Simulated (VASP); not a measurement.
# MgZn2O3 (I4/mmm) in VASP: relaxation of cell and atoms with PBE

Aim: the relaxation of cell and atoms of MgZn2O3 with PBE.

All numbers are computed with VASP 6.6.1; they aren't measurements. Logs are shortened: lines on timing, memory, paths and dates and some standing lists are left out, and cuts for length are marked.

### Step 1. The crystal as given

Symmetry: I4/mmm, No. 139, tetragonal system. The conventional cell has a = 3.048 Å, b = 3.048 Å, c = 12.914 Å, α = 90.00°, β = 90.00°, γ = 90.00°. Mg (site symmetry 4/mmm) is surrounded by 6 O at 2.14 to 2.16 Å. Around Zn (site symmetry 4mm) lie 6 O at 2.16 Å. Around O (site symmetry 4/mmm) lie 4 Mg at 2.16 Å and 2 Zn at 2.16 Å. O (site symmetry 4mm) is surrounded by 1 Mg at 2.14 Å and 5 Zn at 2.16 Å.

The cell was built by a generator and needn't be a form met in nature.

### Step 2. Relaxation of cell and atoms, PBE

File INCAR:

```
SYSTEM = MgZn2O3
ALGO = Normal ; EDIFF = 1E-6
EDIFFG = -0.01 ; ENCUT = 520
GGA = PE ; IBRION = 2
ISIF = 3 ; ISMEAR = 0
KPAR = 4 ; LASPH = .True.
LCHARG = .False. ; LREAL = .False.
LWAVE = .False. ; NELM = 120
NSW = 90 ; PREC = Accurate
SIGMA = 0.03
```

File KPOINTS:

```
k-points
0
Gamma
  12 12 12
  0 0 0
```

File POSCAR:

```
MgZn2O3
1.0
   -1.5240000000      1.5240000000      6.4570000000
    1.5240000000     -1.5240000000      6.4570000000
    1.5240000000      1.5240000000     -6.4570000000
Mg Zn O
1 2 3
Direct
    0.0000000000      0.0000000000      0.0000000000
    0.3327396600      0.3327396600      0.0000000000
    0.6672603400      0.6672603400      0.0000000000
    0.5000000000      0.5000000000      0.0000000000
    0.8345206800      0.8345206800      0.0000000000
    0.1654793200      0.1654793200      0.0000000000
```

Potentials or basis: VASP PAW PBE potentials, release 64 (Mg, Zn, O).

The run is started by

```bash
cat potpaw_PBE.64/Mg/POTCAR potpaw_PBE.64/Zn/POTCAR potpaw_PBE.64/O/POTCAR > POTCAR
mpirun -np 4 vasp_std > vasp.out
```

OUTCAR:

```text
SYSTEM = MgZn2O3
   EDIFF = 1E-6
   EDIFFG = -0.01
   ENCUT = 520
   GGA = PE
   IBRION = 2
   ISIF = 3
   ISMEAR = 0
   LASPH = .True.
   LREAL = .False.
   NELM = 120
   NSW = 90
   PREC = Accurate

 ion  position               nearest neighbor table
   1  0.000  0.000  0.000-   5 2.14   6 2.14   4 2.16   4 2.16   4 2.16   4 2.16   3 3.05   2 3.05
                             2 3.05   3 3.05   2 3.05   3 3.05   2 3.05   3 3.05
   2  0.333  0.333  0.000-   5 2.16   5 2.16   5 2.16   5 2.16   6 2.16   4 2.16   3 3.04   3 3.04
                             3 3.04   3 3.04   1 3.05   1 3.05   1 3.05   1 3.05
   3  0.667  0.667  0.000-   6 2.16   6 2.16   6 2.16   6 2.16   5 2.16   4 2.16   2 3.04   2 3.04
                             2 3.04   2 3.04   1 3.05   1 3.05   1 3.05   1 3.05
   4  0.500  0.500  0.000-   1 2.16   1 2.16   1 2.16   1 2.16   3 2.16   2 2.16
   5  0.835  0.835  0.000-   1 2.14   2 2.16   2 2.16   2 2.16   2 2.16   3 2.16
   6  0.165  0.165  0.000-   1 2.14   3 2.16   3 2.16   3 2.16   3 2.16   2 2.16

  LATTYP: Found a body centered tetragonal cell.
 ALAT       =     3.0480000000
 C/A-ratio  =     4.2368766404

  Lattice vectors:

 A1 = (  -1.5240000000,   1.5240000000,   6.4570000000)
 A2 = (   1.5240000000,  -1.5240000000,   6.4570000000)
 A3 = (   1.5240000000,   1.5240000000,  -6.4570000000)

Analysis of symmetry for initial positions (statically):
=====================================================================
 Subroutine PRICEL returns:
 Original cell was already a primitive cell.

 Routine SETGRP: Setting up the symmetry group for a
 body centered tetragonal supercell.

 Subroutine GETGRP returns: Found 16 space group operations
 (whereof 16 operations were pure point group operations)
 out of a pool of 16 trial point group operations.

The static configuration has the point symmetry D_4h.

Analysis of symmetry for dynamics (positions and initial velocities):
=====================================================================
 Subroutine PRICEL returns:
 Original cell was already a primitive cell.

 Routine SETGRP: Setting up the symmetry group for a
 body centered tetragonal supercell.

 Subroutine GETGRP returns: Found 16 space group operations
 (whereof 16 operations were pure point group operations)
 out of a pool of 16 trial point group operations.

The dynamic configuration has the point symmetry D_4h.

 Subroutine INISYM returns: Found 16 space group operations
 (whereof 16 operations are pure point group operations),
 and found     1 'primitive' translations

----------------------------------------------------------------------------------------

                                     Primitive cell

  volume of cell :      59.9875

  direct lattice vectors                    reciprocal lattice vectors
    -1.524000000  1.524000000  6.457000000     0.000000000  0.328083990  0.077435341
     1.524000000 -1.524000000  6.457000000     0.328083990  0.000000000  0.077435341
     1.524000000  1.524000000 -6.457000000     0.328083990  0.328083990  0.000000000

  length of vectors
     6.807202142  6.807202142  6.807202142     0.337098407  0.337098407  0.463980828

  position of ions in fractional coordinates (direct lattice)
     0.000000000  0.000000000  0.000000000
     0.332739660  0.332739660  0.000000000
     0.667260340  0.667260340  0.000000000
     0.500000000  0.500000000  0.000000000
     0.834520680  0.834520680  0.000000000
     0.165479320  0.165479320  0.000000000

  ion indices of the primitive-cell ions
   primitive index   ion index
                 1           1
                 2           2
                 3           3
                 4           4
                 5           5
                 6           6

----------------------------------------------------------------------------------------

 KPOINTS: k-points

Automatic generation of k-mesh.
 Grid dimensions read from file:
 generate k-points for:   12   12   12

 Generating k-lattice:

  Cartesian coordinates                     Fractional coordinates (reciprocal lattice)
     0.000000000  0.027340332  0.006452945     0.083333333  0.000000000  0.000000000
     0.027340332  0.000000000  0.006452945     0.000000000  0.083333333  0.000000000
     0.027340332  0.027340332  0.000000000     0.000000000  0.000000000  0.083333333

  Length of vectors
     0.028091534  0.028091534  0.038665069

  Shift w.r.t. Gamma in fractional coordinates (k-lattice)
     0.000000000  0.000000000  0.000000000

 Subroutine IBZKPT returns following result:
 ===========================================

 Found    163 irreducible k-points:

 Following reciprocal coordinates:
            Coordinates               Weight
  0.000000  0.000000  0.000000      1.000000
  0.083333 -0.000000  0.000000      8.000000
  0.166667 -0.000000  0.000000      8.000000
  0.250000 -0.000000  0.000000      8.000000
  0.333333 -0.000000  0.000000      8.000000
  0.416667  0.000000  0.000000      8.000000
[... 16 lines left out ...]
  0.500000  0.166667  0.000000     16.000000
 -0.416667  0.166667  0.000000     16.000000
 [... further k-points ...]
   k-points           NKPTS =    163   k-points in BZ     NKDIM =    163   number of bands    NBANDS=     26
   number of dos      NEDOS =    301   number of ions     NIONS =      6
   total plane-waves  NPLWV = 157464
   dimension x,y,z NGX =    54 NGY =   54 NGZ =   54
   dimension x,y,z NGXF=   108 NGYF=  108 NGZF=  108
   ions per type =               1   2   3
   NGX,Y,Z   is equivalent  to a cutoff of  13.19, 13.19, 13.19 a.u.
   NGXF,Y,Z  is equivalent  to a cutoff of  26.38, 26.38, 26.38 a.u.
 SYSTEM =  MgZn2O3
   PREC   = accura    normal or accurate (medium, high low for compatibility)
   ISTART =      0    job   : 0-new  1-cont  2-samecut
   ICHARG =      2    charge: 1-file 2-atom 10-const
   ISPIN  =      1    spin polarized calculation?
   LNONCOLLINEAR =      F non collinear calculations
   LSORBIT =      F    spin-orbit coupling
   LASPH  =      T    aspherical Exc in radial PAW
   ENCUT  =  520.0 eV  38.22 Ry    6.18 a.u.  12.66 12.66 12.66*2*pi/ulx,y,z
   NELM   =    120;   NELMIN=  2; NELMDL= -5     # of ELM steps
   EDIFF  = 0.1E-05   stopping-criterion for ELM
   LREAL  =      F    real-space projection
   EDIFFG = -.1E-01   stopping-criterion for IOM
   NSW    =     90    number of steps for IOM
   IBRION =      2    ionic relax: 0-MD 1-quasi-New 2-CG
   NFREE  =      1    steps in history (QN), initial steepest desc. (CG)
   ISIF   =      3    stress and relaxation
   ISYM   =      2    0-nonsym 1-usesym 2-fastsym
   POTIM  = 0.5000    time-step for ionic-motion
   TEBEG  =    0.0;   TEEND  =   0.0 temperature during run
   PSTRESS=    0.0 pullay stress
   NELECT =      44.0000    total number of electrons
   NUPDOWN=      -1.0000    fix difference up-down
   EMIN   =  10.00;   EMAX   =-10.00  energy-range for DOS
   EFERMI =   0.00;   METHOD = LEGACY
   ISMEAR =     0;   SIGMA  =   0.03  broadening in eV -4-tet -1-fermi 0-gaus
   EFERMI_NEDOS =   21; number of points for ismear=-14 and -15
   IALGO  =     38    algorithm
   IMIX   =      4    mixing-type and parameters
     AMIX     =   0.40;   BMIX     =  1.00
     AMIX_MAG =   1.60;   BMIX_MAG =  1.00
  volume/ion in A,a.u.               =      10.00        67.47
  Fermi-wavevector in a.u.,A,eV,Ry     =   1.476405  2.790001 29.657592  2.179772
  Thomas-Fermi vector in A             =   2.590936
   LORBIT       =      0    0 simple, 1 ext, 2 COOP (PROOUT), +10 PAW based schemes
   GGA     = PE    functional components
   LHFCALC =     F    Hartree Fock is set to
   AEXX    =    0.0000 exact exchange contribution
   IVDW    =     0    specifies the selected vdW correction
   LEPSILON=     F    determine dielectric tensor
   LRPA    =     F    only Hartree local field effects (RPA)
 conjugate gradient relaxation of ions
 non-spin polarized calculation
 Gauss-broadening in eV      SIGMA  =   0.03
  energy-cutoff  :      520.00
  volume of cell :       59.99
 maximum number of plane-waves:      1632
 NGX is ok and might be reduce to    54
   NGX = 25   NGY = 25   NGZ = 25

--------------------------------------- Ionic step        1  -------------------------------------------

 number of electron      43.9999997 magnetization

 Free energy of the ion-electron system (eV)
  ---------------------------------------------------
  ext. energy  EPLUGINS =         0.00000000
  ---------------------------------------------------
  free energy    TOTEN  =       -29.19086745 eV

  energy without entropy =      -29.19086745  energy(sigma->0) =      -29.19086745

------------------------ aborting loop because EDIFF is reached ----------------------------------------

  FORCE on cell =-STRESS in cart. coord.  units (eV):
  Direction    XX          YY          ZZ          XY          YZ          ZX
  --------------------------------------------------------------------------------------
  -------------------------------------------------------------------------------------
  Total        0.1127536      0.1127536      0.0413915      0.0000000      0.0000000      0.0000000
  in kB        3.0114815      3.0114815      1.1055066      0.0000000      0.0000000      0.0000000
  external PRESSURE =       2.3761565 kB  Pullay stress =       0.0000000 kB
[... 105 lines left out ...]
  energy  without entropy=      -29.1911859836  energy(sigma->0) =      -29.19118598

--------------------------------------- Ionic step        4  -------------------------------------------

 number of electron      43.9999997 magnetization

 Free energy of the ion-electron system (eV)
  ---------------------------------------------------
  ext. energy  EPLUGINS =         0.00000000
  ---------------------------------------------------
  free energy    TOTEN  =       -29.19124561 eV

  energy without entropy =      -29.19124561  energy(sigma->0) =      -29.19124561

 E-fermi :   2.9675     XC(G=0): -11.6982

 val. band max:        2.7722742372   @ k =   0.5000  -0.0000   0.0000
 cond. band min:       4.1672906908   @ k =   0.0000   0.0000   0.0000
 fundamental gap:      1.3950164535
 Fermi energy:         2.9674678918

 k-point     1 :       0.0000    0.0000    0.0000
  band No.  band energies     occupation
      1     -15.3637      2.00000
      2     -14.4292      2.00000
      3     -14.0905      2.00000
      4      -3.0387      2.00000
      5      -2.5296      2.00000
      6      -2.3034      2.00000
[... 685 lines left out ...]
     25      10.2557      0.00000
     26      11.0988      0.00000

 [... further k-points ...]

------------------------ aborting loop because EDIFF is reached ----------------------------------------

  FORCE on cell =-STRESS in cart. coord.  units (eV):
  Direction    XX          YY          ZZ          XY          YZ          ZX
  --------------------------------------------------------------------------------------
  -------------------------------------------------------------------------------------
  Total       -0.0065562     -0.0065562     -0.0233148      0.0000000      0.0000000     -0.0000000
  in kB       -0.1748454     -0.1748454     -0.6217722      0.0000000      0.0000000     -0.0000000
  external PRESSURE =      -0.3238210 kB  Pullay stress =       0.0000000 kB
[... 21 lines left out ...]
  FREE ENERGIE OF THE ION-ELECTRON SYSTEM (eV)
  ---------------------------------------------------
  free  energy   TOTEN  =       -29.1912456073 eV

  energy  without entropy=      -29.1912456073  energy(sigma->0) =      -29.19124561

 reached required accuracy - stopping structural energy minimisation
```

Run time: 11 min. Hardware: 4 MPI ranks of Intel Xeon Platinum 8488C (Sapphire Rapids), shared host; peak memory 0.61 GiB.

What came out:

```yaml
Free_energy: -29.1912 eV
Relaxed_volume: 10.01 Å³/atom
Relaxed_cell: a = 6.807 Å, b = 6.807 Å, c = 6.807 Å, α = 154.10°, β = 154.10°, γ = 36.95°
Space_group_after_relaxing_to_0.05_Å: I4/mmm (No. 139)
Energy_gained_by_relaxing: 0.1 meV/atom
Ionic_steps: 4
Pressure_after_relaxing: 0.0 GPa
Largest_force_after_relaxing: 0.004 eV/Å
Band_gap_on_the_k_mesh: 1.40 eV, indirect (least direct gap 2.39 eV)
```

Forces in eV/Å, atoms in the order of the input:
```
Mg   0.000  0.000  0.000
Zn   0.000  0.000  0.004
Zn   0.000  0.000 -0.004
O    0.000  0.000  0.000
O    0.000  0.000  0.003
O    0.000  0.000 -0.003
```

Step by step:
| step | energy change (eV) | largest force (eV/Å) | pressure (GPa) | volume (Å³) |
| --- | --- | --- | --- | --- |
| 1 | 0.0000 | 0.0588 | 0.24 | 59.99 |
| 2 | -0.0003 | 0.0217 | -0.10 | 60.12 |
| 3 | -0.0003 | 0.0186 | -0.13 | 60.13 |
| 4 | -0.0004 | 0.0035 | -0.03 | 60.08 |

Final structure:
```
Mg Zn O
1.0
    -1.52529    1.52529    6.45574
     1.52529   -1.52529    6.45574
     1.52529    1.52529   -6.45574
Mg Zn O
1 2 3
Direct
  0.00000 0.00000 0.00000
  0.33272 0.33272 0.00000
  0.66728 0.66728 0.00000
  0.50000 0.50000 0.00000
  0.83487 0.83487 0.00000
  0.16513 0.16513 0.00000
```

Levels at points of the mesh, in eV from the valence-band top:
```csv
k point,band 19,band 20,band 21,band 22,band 23,band 24,band 25,band 26
"(0.00, 0.00, 0.00)",-1.80,-1.06,-1.00,-1.00,1.40,5.14,7.23,9.88
"(0.50, 0.00, 0.00)",-1.28,-0.22,0.00,0.00,5.76,6.52,6.94,8.98
"(0.50, 0.50, 0.00)",-2.41,-2.38,-2.34,-2.00,4.61,5.99,9.54,9.81
"(0.50, 0.50, 0.50)",-1.51,-1.51,-1.07,-1.07,3.54,3.62,6.50,9.73
```
